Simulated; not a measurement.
LaYN2, ordered on the wurtzite lattice with 8 atoms a cell: a single-point calculation in a PAW code (PBE0). The cell was relaxed beforehand with r2SCAN.

```yaml
crystal:
  lattice:
    - [4.056621644, 0.0, 0.0]
    - [0.0, 7.18702999, 0.0]
    - [0.0, 0.0, 5.3470570973]
  atoms:
    - { symbol: "Y", position: [0.0, 0.3417954713, 0.0344495888] }
    - { symbol: La, position: [0.5, 0.8297182049, 0.0419492459] }
    - { symbol: La, position: [0.5, 0.1702817951, 0.5419492459] }
    - { symbol: "Y", position: [0.0, 0.6582045287, 0.5344495888] }
    - { symbol: "N", position: [0.0, 0.3456408106, 0.6000226015] }
    - { symbol: "N", position: [0.5, 0.8171072805, 0.5735785638] }
    - { symbol: "N", position: [0.5, 0.1828927195, 0.0735785638] }
    - { symbol: "N", position: [0.0, 0.6543591894, 0.1000226015] }
kpoints:
  mp_grid: { grid: [4, 2, 4] }
  band_path:
    path:
      - [0.0, 0.0, 0.0]
      - [0.5, 0.0, 0.0]
      - [0.5, 0.5, 0.0]
      - [0.0, 0.5, 0.0]
      - [0.0, 0.0, 0.5]
      - [0.5, 0.0, 0.5]
      - [0.5, 0.5, 0.5]
      - [0.0, 0.5, 0.5]
    npoints: 1
hamiltonian:
  xc: pbe0
scf:
  occupations: { method: fixed }
  n_extra_bands: 6
output:
  forces: true
  stress: true
  eigenvalues: true
```

The output follows, shortened, with numbered blanks.
```
scf.n_extra_bands = 6 over 32 filled bands (N_el = 64.0): the run solves 38 bands
Functional definition: PBE0
Crystal: 8 atoms, lattice volume = 155.894 Å³
[1]
[2]
[warm-up without exact exchange]
SCF 1 stopped early in 5 iterations: F = -21744.847037 eV  dr2 = 5.18e-5
[exact exchange on]
SCF 2 stopped early in 8 iterations: F = -21756.082048 eV  dr2 = 1.54e-5
hybrid outer 1: dexx = +7.300e-2 eV, tail = 1.33e-4 eV
SCF 3 converged in 7 iterations: F = -21756.081358 eV  dr2 = 1.50e-9
hybrid outer 2: dexx = +4.714e-6 eV, tail = 7.38e-8 eV, Δε = 3.34e-3 eV, ΔF = 9.88e-3 eV/Å
SCF 4 converged in 2 iterations: F = -21756.081359 eV  dr2 = 4.83e-10
hybrid outer 3: dexx = +1.485e-9 eV, tail = 1.04e-9 eV, Δε = 4.50e-5 eV, ΔF = 8.97e-5 eV/Å
hybrid SCF converged: 3 outer / 17 inner (+5 warm-up)
Free energy (F): -21756.081359 eV
Fermi energy:    8.471627 eV
--- Per-component energies (eV) ---
  E_band       = -359.745244
  E_kinetic    = 1516.377778
  E_local      = -2747.116776
  E_nonlocal   = 465.898324
  E_hartree    = 920.912515
  E_xc         = -673.050191
  E_vxc        = -776.850081
  E_exx        = -178.068573
  E_paw        = -17020.047188
  E_vpaw       = -303.743055
  E_ewald      = -4039.816690
  E_core_change = -1.170927
--- Forces (eV/Å), atoms counted from 1 ---
[3]
--- Stress (GPa, compression-positive) ---
       -0.947266       0.000000       0.000000
        0.000000      -1.006329       0.000000
        0.000000       0.000000      -1.025379
  P = ⅓ Tr σ = -0.9930 GPa (-9.930 kbar)
--- Band table (eV; the first three rows and the last of 18) ---
  k-point 0: bands = […, 7.3621, 7.4564, 7.6238, 7.9417, 8.1209, 8.3712, 11.7535, 12.4094, 13.0045, 13.1646, …]
  k-point 1: bands = […, 7.0207, 7.1503, 7.1801, 7.3812, 7.5960, 7.8304, 12.2596, 12.9522, 13.3515, 13.6255, …]
  k-point 2: bands = […, 6.3794, 6.3794, 6.9649, 6.9649, 7.6473, 7.6473, 13.0207, 13.0207, 13.8284, 13.8284, …]
  k-point 17: bands = […, 6.9684, 6.9684, 7.5328, 7.5328, 8.0648, 8.0648, 13.1275, 13.1275, 13.6949, 13.6949, …]
```

Task: Give the withheld lines. They hold the forces, cutoff and plane waves at Γ, the symmetry found.

Result:
```
[1]
Basis set: ecut = 420 eV, 3041 PW (Γ)
[2]
Symmetry: 4 space group operations
Space group: Pmc21 (ITA 26)
[3]
  atom   1  Y       0.00000      0.03797    -0.05188
  atom   2  La      0.00000    -0.05799    -0.00111
  atom   3  La      0.00000      0.05799    -0.00111
  atom   4  Y       0.00000    -0.03797    -0.05188
  atom   5  N       0.00000    -0.02888      0.01681
  atom   6  N       0.00000      0.05984      0.03615
  atom   7  N       0.00000    -0.05984      0.03615
  atom   8  N       0.00000      0.02888      0.01681
```

bands.tsv, columns around the gap (it counts bands from 0):
```tsv
# k_distance	band_27	band_28	band_29	band_30	band_31	band_32	band_33	band_34	band_35
# fermi_ev = 8.471627
# [0, 0, 0] at k_distance = 0.000000
# [0.5, 0, 0] at k_distance = 0.774436
# [0.5, 0.5, 0] at k_distance = 1.211555
# [0, 0.5, 0] at k_distance = 1.985991
# [0, 0, 0.5] at k_distance = 2.718298
# [0.5, 0, 0.5] at k_distance = 3.492734
# [0.5, 0.5, 0.5] at k_distance = 3.929853
# [0, 0.5, 0.5] at k_distance = 4.704289
# levels_relative_to = fermi_ev
0.000	-1.015	-0.848	-0.530	-0.351	-0.100	3.282	3.938	4.533	4.693
0.774	-0.870	-0.624	-0.447	-0.368	-0.132	3.400	3.446	3.916	4.305
1.212	-0.619	-0.548	-0.510	-0.211	0.000	3.642	4.168	4.257	4.376
1.986	-1.214	-1.172	-1.027	-0.414	-0.148	4.027	4.181	4.622	4.630
2.718	-2.092	-1.507	-1.507	-0.824	-0.824	4.549	4.549	5.357	5.357
3.493	-1.535	-0.817	-0.817	-0.780	-0.780	4.366	4.366	4.789	4.789
3.930	-1.503	-0.939	-0.939	-0.407	-0.407	4.656	4.656	5.223	5.223
4.704	-1.727	-1.646	-1.646	-1.454	-1.454	5.008	5.008	6.200	6.200
```
In order the rows are Γ, X, S, Y, Z, U, R, T.

With PBE0 the valence top lies at S and the conduction bottom at Γ, 3.28 eV higher; the smallest vertical gap, at Γ, is 3.38 eV. The gap is the least over the mesh and the extra points. With the atoms held, the mean pressure is -1.0 GPa (compression positive). (The program warns that its thresholds are loose for a hybrid's stress.) The largest force is 0.07 eV/Å.

Command: `dft run input.yaml --threads 4 --pin off --max-ram 6451MiB --backend cpu --events-out ev --progress --plain --runs-dir out`.

Task: It ran on 4 threads of Arm Neoverse V1 (shared host), load about 0.8 per core. About how long did it take, and what peak of host memory did it reach?

Result: About 2.8 min, with a peak of 2.8 GiB.

The cell comes from a prototype generator: it can be a known phase or a hypothetical one. Spin polarisation is off.

The runs are scalar-relativistic, without spin-orbit coupling.

The meshes of the hybrids are coarse, so their gaps aren't converged to the digits shown.
